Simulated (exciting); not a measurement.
# TePt (Pm-3m) in exciting: band structure with PW91

Aim: the band structure of TePt with PW91.

All numbers are computed with exciting sodium; they aren't measurements. Logs are shortened: lines on timing, memory, paths and dates and some standing lists are left out, and cuts for length are marked.

### 1 Starting point

The structure is cubic, space group Pm-3m (No. 221). The conventional cell has a = 3.559 Å, b = 3.559 Å, c = 3.559 Å, α = 90.00°, β = 90.00°, γ = 90.00°. Pt (site symmetry m-3m) is surrounded by 8 Te at 3.08 Å. Around Te (site symmetry m-3m) lie 8 Pt at 3.08 Å.

Measurements of this composition are mostly on another form, of space group No. 166.

### 2 Band structure, PW91

run_exciting.py reads:

```python
import subprocess
import xml.etree.ElementTree as ET
from ase.io import read
from ase.units import Bohr

atoms = read("TePt.xyz")
rmt = {'Pt': 2.3, 'Te': 2.3}  # bohr
tasks = """
<groundstate do="fromscratch" ngridk="8 8 8" rgkmax="8" gmaxvr="14" lmaxapw="10" lmaxmat="10" lmaxvr="8" stype="Fermi Dirac" swidth="0.00367493" nempty="14" ValenceRelativity="iora*" epsengy="1e-05" epspot="1e-05" maxscl="100" outputlevel="normal" lradstep="4" mixer="lin">
  <libxc exchange="XC_GGA_X_PW91" correlation="XC_GGA_C_PW91"/>
</groundstate>
<properties>
  <bandstructure>
    <plot1d>
      <path steps="80">
        <point coord="0 0 0" label="G"/>
        <point coord="0 0.5 0" label="X"/>
        <point coord="0.5 0.5 0" label="M"/>
        <point coord="0 0 0" label="G"/>
        <point coord="0.5 0.5 0.5" label="R"/>
        <point coord="0 0.5 0" label="X" breakafter="true"/>
        <point coord="0.5 0.5 0" label="M"/>
        <point coord="0.5 0.5 0.5" label="R"/>
      </path>
    </plot1d>
  </bandstructure>
  <dos nwdos="300" winddos="-0.6 0.5" inttype="tetra" ngrdos="100" nsmdos="0"/>
</properties>
"""

root = ET.Element("input")
ET.SubElement(root, "title").text = "TePt"
structure = ET.SubElement(root, "structure", speciespath="./", tshift="false")
crystal = ET.SubElement(structure, "crystal", scale="1.0")
for vector in atoms.cell / Bohr:
    ET.SubElement(crystal, "basevect").text = " ".join(f"{x:.12f}" for x in vector)
symbols = atoms.get_chemical_symbols()
for element in dict.fromkeys(symbols):
    species = ET.SubElement(structure, "species", speciesfile=element + ".xml", rmt=str(rmt[element]))
    for symbol, position in zip(symbols, atoms.get_scaled_positions(wrap=False)):
        if symbol == element:
            ET.SubElement(species, "atom", coord=" ".join(f"{x:.12f}" for x in position))
root.extend(ET.fromstring("<tasks>" + tasks + "</tasks>"))
ET.indent(root)
ET.ElementTree(root).write("input.xml")
subprocess.run(["exciting_smp"], check=True)
```

TePt.xyz reads:

```xyz
2
Lattice="3.5591902800 0.0000000000 0.0000000000 0.0000000000 3.5591902800 0.0000000000 0.0000000000 0.0000000000 3.5591902800" Properties=species:S:1:pos:R:3 pbc="T T T"
Pt     0.0000000000      0.0000000000      0.0000000000
Te     1.7795951400      1.7795951400      1.7795951400
```

Potentials or basis: all-electron LAPW+lo, shipped species files, valence relativity iora*.

Command:

```console
OMP_NUM_THREADS=1 python run_exciting.py
```

Standard output:

```text
================================================================================
EXCITING SODIUM started
[... 10 lines left out ...]

 Lattice vectors (cartesian) :
      6.7258948589      0.0000000000      0.0000000000
      0.0000000000      6.7258948589      0.0000000000
      0.0000000000      0.0000000000      6.7258948589

 Reciprocal lattice vectors (cartesian) :
      0.9341783419      0.0000000000      0.0000000000
      0.0000000000      0.9341783419      0.0000000000
      0.0000000000      0.0000000000      0.9341783419

 Unit cell volume                           :     304.2637559460
 Brillouin zone volume                      :       0.8152473260

 Species :    1 (Pt)
     parameters loaded from                 :    Pt.xml
     name                                   :    platinum
     nuclear charge                         :     -78.00000000
     electronic charge                      :      78.00000000
     atomic mass                            :  355605.43990000
     muffin-tin radius                      :       2.30000000
     # of radial points in muffin-tin       :     449

     atomic positions (lattice) :
       1 :   0.00000000  0.00000000  0.00000000

 Species :    2 (Te)
     parameters loaded from                 :    Te.xml
     name                                   :    tellurium
     nuclear charge                         :     -52.00000000
     electronic charge                      :      52.00000000
     atomic mass                            :  232600.57070000
     muffin-tin radius                      :       2.30000000
     # of radial points in muffin-tin       :     397

     atomic positions (lattice) :
       1 :   0.50000000  0.50000000  0.50000000

 Total number of atoms per unit cell        :       2

 Spin treatment                             :    spin-unpolarised

 Number of Bravais lattice symmetries       :      48
 Number of crystal symmetries               :      48

 k-point grid                               :       8    8    8
 Total number of k-points                   :      35
 k-point set is reduced with crystal symmetries

 R^MT_min * |G+k|_max (rgkmax)              :       8.00000000
 Species with R^MT_min                      :       1 (Pt)
 Maximum |G+k| for APW functions            :       3.47826087
 Maximum |G| for potential and density      :      14.00000000

 G-vector grid sizes                        :      30    30    30
 Total number of G-vectors                  :   13997

 Maximum angular momentum used for
     APW functions                          :      10
     computing H and O matrix elements      :      10
     potential and density                  :       8
     inner part of muffin-tin               :       2

 Total nuclear charge                       :    -130.00000000
 Total electronic charge                    :     130.00000000
 Total core charge                          :      84.00000000
 Total valence charge                       :      46.00000000

 Number of empty states                     :      14
 Total number of valence states             :      38

 Maximum Hamiltonian size                   :     268
 Maximum number of plane-waves              :     228
 Total number of local-orbitals             :      40

 Exchange-correlation type                  :     100
     libxc; exchange: Perdew & Wang 91; correlation: Perdew & Wang 91 (see libxc for references)

 Smearing scheme                            :    Fermi-Dirac
 Smearing width                             :       0.00367493

 Using adaptive step size linear potential mixing

++++++++++++++++++++++++++++++++++++++++++++++++++++++++++++++++++++++++++++++++
[... 14 lines left out ...]
+ SCF iteration number :    1                                                  +
++++++++++++++++++++++++++++++++++++++++++++++++++++++++++++++++++++++++++++++++
 Total energy                               :    -24753.82528266
 _______________________________________________________________
 Fermi energy                               :         0.61720708
 Kinetic energy                             :     28620.74407551
 Coulomb energy                             :    -52846.44453046
 Exchange energy                            :      -519.95600724
 Correlation energy                         :        -8.16882046

 DOS at Fermi energy (states/Ha/cell)       :        20.05718469

 Electron charges :
     core                                   :        84.00000000
     core leakage                           :         0.01455261
     valence                                :        46.00000000
     interstitial                           :        11.40649241
     charge in muffin-tin spheres :
                  atom     1    Pt          :        69.04121143
                  atom     2    Te          :        49.55229615
     total charge in muffin-tins            :       118.59350759
     total charge                           :       130.00000000
[... 238 lines left out ...]
 Electron charges :
     core                                   :        84.00000000
     core leakage                           :         0.00418371
     valence                                :        46.00000000
     interstitial                           :         5.49471345
     charge in muffin-tin spheres :
                  atom     1    Pt          :        75.66263897
                  atom     2    Te          :        48.84264758
     total charge in muffin-tins            :       124.50528655
     total charge                           :       130.00000000

 RMS change in effective potential (target) :  0.152137E-01  ( 0.100000E-04)
 Absolute change in total energy   (target) :  0.705731      ( 0.100000E-04)
 Charge distance                   (target) :  0.595367E-03  ( 0.100000E-04)

++++++++++++++++++++++++++++++++++++++++++++++++++++++++++++++++++++++++++++++++
[... 75 further cycles ...]
+ SCF iteration number :   86                                                  +
++++++++++++++++++++++++++++++++++++++++++++++++++++++++++++++++++++++++++++++++
 Total energy                               :    -25246.34090505
 _______________________________________________________________
 Fermi energy                               :         0.33170802
 Kinetic energy                             :     28300.01661538
 Coulomb energy                             :    -53010.13171199
 Exchange energy                            :      -528.02477811
 Correlation energy                         :        -8.20103033

 DOS at Fermi energy (states/Ha/cell)       :        24.78788923

 Electron charges :
     core                                   :        84.00000000
     core leakage                           :         0.00417348
     valence                                :        46.00000000
     interstitial                           :         5.46078938
     charge in muffin-tin spheres :
                  atom     1    Pt          :        75.67760933
                  atom     2    Te          :        48.86160129
     total charge in muffin-tins            :       124.53921062
     total charge                           :       130.00000000
[... 242 lines left out ...]
 Electron charges :
     core                                   :        84.00000000
     core leakage                           :         0.00417348
     valence                                :        46.00000000
     interstitial                           :         5.46078941
     charge in muffin-tin spheres :
                  atom     1    Pt          :        75.67760937
                  atom     2    Te          :        48.86160122
     total charge in muffin-tins            :       124.53921059
     total charge                           :       130.00000000

 RMS change in effective potential (target) :  0.449058E-06  ( 0.100000E-04)
 Absolute change in total energy   (target) :  0.273818E-05  ( 0.100000E-04)
 Charge distance                   (target) :  0.727085E-09  ( 0.100000E-04)

++++++++++++++++++++++++++++++++++++++++++++++++++++++++++++++++++++++++++++++++
| Convergency criteria checked for the last 2 iterations                       +
| Convergence targets achieved. Performing final SCF iteration                 +
++++++++++++++++++++++++++++++++++++++++++++++++++++++++++++++++++++++++++++++++
 Total energy                               :    -25246.34086014
 _______________________________________________________________
 Fermi energy                               :         0.33170802
 Kinetic energy                             :     28300.01663468
 Coulomb energy                             :    -53010.13168701
 Exchange energy                            :      -528.02477748
 Correlation energy                         :        -8.20103033

 DOS at Fermi energy (states/Ha/cell)       :        24.78788548

 Electron charges :
     core                                   :        84.00000000
     core leakage                           :         0.00417348
     valence                                :        46.00000000
     interstitial                           :         5.46078941
     charge in muffin-tin spheres :
                  atom     1    Pt          :        75.67760938
                  atom     2    Te          :        48.86160121
     total charge in muffin-tins            :       124.53921059
     total charge                           :       130.00000000

++++++++++++++++++++++++++++++++++++++++++++++++++++++++++++++++++++++++++++++++
[... 12 lines left out ...]
| EXCITING SODIUM stopped                                                      =
================================================================================
```

Wall time 3.4 min (1 thread of AMD EPYC 9R45 (Zen 5), shared host); peak memory 0.14 GiB.

Results:

- Band gap on the k mesh: none (metal or under the smearing width)
- All electrons inside the program's atomic spheres: Pt 75.68; Te 48.86 (radii Pt 2.3, Te 2.3 bohr)
- Density of states at the Fermi level: 0.91 states/eV per cell

Levels at the corners of the path, in eV from the Fermi level:
```csv
point,band 21,band 22,band 23,band 24,band 25,band 26
Γ,-2.15,-1.18,-1.18,-1.18,-0.11,6.87
X,-2.10,-1.44,1.99,1.99,4.29,4.77
M,-2.69,-1.90,-1.45,-0.34,0.62,7.93
Γ,-2.15,-1.18,-1.18,-1.18,-0.11,6.87
R,-1.41,0.94,0.94,0.94,1.47,1.51
X,-2.10,-1.44,1.99,1.99,4.29,4.77
M,-2.69,-1.90,-1.45,-0.34,0.62,7.93
R,-1.41,0.94,0.94,0.94,1.47,1.51
```

States per cell in windows of 0.5 eV (zero at the Fermi level; states under -8 eV left out):
```csv
from (eV),total
-8.0,0.00
-7.5,0.10
-7.0,0.22
-6.5,0.37
-6.0,0.93
-5.5,0.67
-5.0,0.67
-4.5,0.69
-4.0,0.99
-3.5,2.05
-3.0,1.84
-2.5,1.73
-2.0,1.49
-1.5,1.10
-1.0,0.65
-0.5,0.39
0.0,0.67
0.5,1.08
1.0,0.86
1.5,0.39
2.0,0.25
2.5,0.29
3.0,0.43
3.5,0.28
4.0,0.15
4.5,0.18
5.0,0.30
5.5,0.62
6.0,0.84
6.5,0.79
7.0,0.72
7.5,0.58
```

Caveat: the tetrahedron DOS on this energy grid can lose part of the weight of narrow d or f bands; spin-orbit coupling is left out, which moves the levels of the heavy elements.

### 3 The reference run

An earlier run on the cell as given: functional PBEsol; potentials or basis all-electron LAPW+lo, shipped species files, valence relativity iora*; rgkmax 9; k mesh 8 × 8 × 8; occupations fermi-dirac, width 0.05 eV; no spin polarisation.

- Band gap on the k mesh: none (metal or under the smearing width)
- All electrons inside the program's atomic spheres: Pt 75.67; Te 48.85 (radii Pt 2.3, Te 2.3 bohr)
